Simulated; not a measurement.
KH built on the wurtzite prototype (it has left that coordination) (r2SCAN geometry), in the program:

```cif
data_structure
_symmetry_space_group_name_H-M 'P6_3/mmc'
_symmetry_Int_Tables_number 194
_cell_length_a 4.7372
_cell_length_b 4.7372
_cell_length_c 5.6236
_cell_angle_alpha 90.000
_cell_angle_beta 90.000
_cell_angle_gamma 120.000
_cell_volume 109.29
loop_
_atom_site_label
_atom_site_type_symbol
_atom_site_symmetry_multiplicity
_atom_site_Wyckoff_symbol
_atom_site_fract_x
_atom_site_fract_y
_atom_site_fract_z
_atom_site_occupancy
K1 K 2 d 0.33333 0.66667 0.75000 1
H1 H 2 c 0.33333 0.66667 0.25000 1
```

G0W0@PBE with 411 empty bands, a screening cutoff of 140 eV and a 6×6×2 mesh (PAW, contour deformation) gives 5.718 eV over the mesh points, from a PBE gap of 3.487 eV; it sums over 421 bands with 425 plane waves in the screening and a wave cutoff of 420 eV. G0W0 here is at a finite number of bands, screening cutoff and k mesh, not at the basis limit. Note: simulated data, non-magnetic, for a generated structure that need not be the stable one.

Question: Estimate the gap with empty bands 177, screening cutoff 80 eV.

Answer: 5.626 eV (-0.092 eV), from a Kohn-Sham gap of 3.487 eV.

Question: Estimate the gap with starting point LDA.

Answer: 5.531 eV (-0.187 eV), from a Kohn-Sham gap of 3.137 eV.

Question: Estimate the gap with starting point HSE06.

Answer: 6.378 eV (+0.660 eV), from a Kohn-Sham gap of 4.457 eV.

Run times: 4 timed runs behind this (inputs of 4 atoms) took 70 s to 15 min of wall time each, on 2 threads of Arm Neoverse V1. Launch command: `dft run input.yaml --threads 2 --pin off --max-ram 3686MiB --backend cpu --events-out ev --progress --plain --runs-dir out`. The hosts were shared, so the times are rough. The program was a development build.
